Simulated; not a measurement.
YS: Boltzmann equation against the high-temperature formula, calculated with an electronic-structure code

Space group Fm-3m (No. 225), 2 atoms in the cell of the first input below: a = 3.910 Å, b = 3.910 Å, c = 3.910 Å, α = 60.00°, β = 60.00°, γ = 60.00°.

The cell was built from a prototype of a structure type listed for this compound, relaxed without spin–orbit coupling to zero pressure (pressure 0.0 GPa with this functional, without spin–orbit coupling). Functional: PBE.

Input:

```yaml
crystal:
  lattice:
    - [0.0, 2.7647925124, 2.7647925124]
    - [2.7647925124, 0.0, 2.7647925124]
    - [2.7647925124, 2.7647925124, 0.0]
  atoms:
    - { symbol: "Y", position: [0.5, 0.5, 0.5] }
    - { symbol: S, position: [0.0, 0.0, 0.0] }
basis:
  ecutwfc: 420
  ecutrho_ratio: 4
kpoints:
  mp_grid: { grid: [10, 10, 10] }
hamiltonian:
  xc: pbe
scf:
  occupations: { method: methfessel_paxton, width: 0.2 }
output: {}
phonons:
  supercell: [2, 2, 2]
  qpath:
    path:
      - [[0.0, 0.0, 0.0], [0.5, 0.0, 0.5], [0.625, 0.25, 0.625]]
      - [[0.375, 0.375, 0.75], [0.0, 0.0, 0.0], [0.5, 0.5, 0.5], [0.5, 0.25, 0.75], [0.5, 0.0, 0.5]]
    npoints: 6
  electrical_resistivity: { mesh: [20, 20, 20], temperatures: [50, 100, 200, 300, 500] }
  superconductivity: { mesh: [20, 20, 20], eliashberg_equations: false }
```

```bash
dft run input.yaml --threads 8 --pin off --max-ram 15360MiB --backend cpu --events-out ev --progress --plain --runs-dir out
```

Time: 33 s on 8 threads of Intel(R) Xeon(R) Platinum 8488C (Sapphire Rapids), with other jobs on the host, peak memory 1.9 GiB.

λ_tr,xx from the finest mesh down: 1.050, 1.031, 1.027. The next coarser mesh moves the resistivity at 300 K by 7 % along the axis that moves most.

The run gives λ_tr,xx = 1.050 and a Drude plasma energy ħω_p,xx = 6.62 eV.

**Question.** Estimate the resistivity along x at 300 K from the high-temperature formula.

**Answer.** ħ/τ = 2π λ_tr k_B T = 0.1706 eV and ρ = 1/(ε0 ω_p² τ) = 28.94 μΩ cm. The Boltzmann solution gives 26.91 μΩ cm, so the estimate is 8 % high.

| T (K) | ρ_xx (μΩ cm) | ρ_zz (μΩ cm) | formula, xx | R_H, field along x, y or z (10⁻¹¹ m³/C) |
| --- | --- | --- | --- | --- |
| 50 | 1.78 | 1.78 | 4.82 | -28.2 |
| 100 | 7.14 | 7.14 | 9.65 | -24.1 |
| 200 | 17.29 | 17.29 | 19.30 | -23.9 |
| 300 | 26.91 | 26.91 | 28.94 | -23.9 |
| 500 | 45.53 | 45.53 | 48.24 | -24.1 |

At 300 K the next coarser mesh moves R_H by up to 2 %.

At 50 K the solution is 0.37 times the linear formula, and at 500 K 0.94 times. The formula is meant for temperatures above the phonon energies and for bands that vary little within k_B T.

Caveats: a λ_tr over 1 leans on low phonons, which a supercell of eight cells or fewer samples poorly, so it can be far off; not converged in the fine mesh; small supercell, couplings not converged in it.

The linear formula overestimates the resistivity at every temperature, most strongly at 50 K. There, many phonons are frozen out, and the long-wavelength ones that remain scatter mostly through small angles, which relaxes the current poorly. As the modes become classically populated, the ratio of the two results approaches one. The absolute gap, however, widens again between 300 and 500 K, so phonon freezing alone cannot explain the remainder. Scattering that varies over the Fermi surface, or band velocities that change within the thermal window, probably contribute.

The negative Hall coefficient indicates electron-like carriers. Its size is close to the free-electron value for one carrier per formula unit, as expected when yttrium gives two of its three valence electrons to sulfur and keeps the third in a broad band of mainly 4d character. Its near constancy from 100 K upward suggests that the anisotropy of the scattering changes little there, whereas the larger magnitude at 50 K points to more selective scattering. A measured sample would add a residual resistivity from defects, which matters most at the cold end.
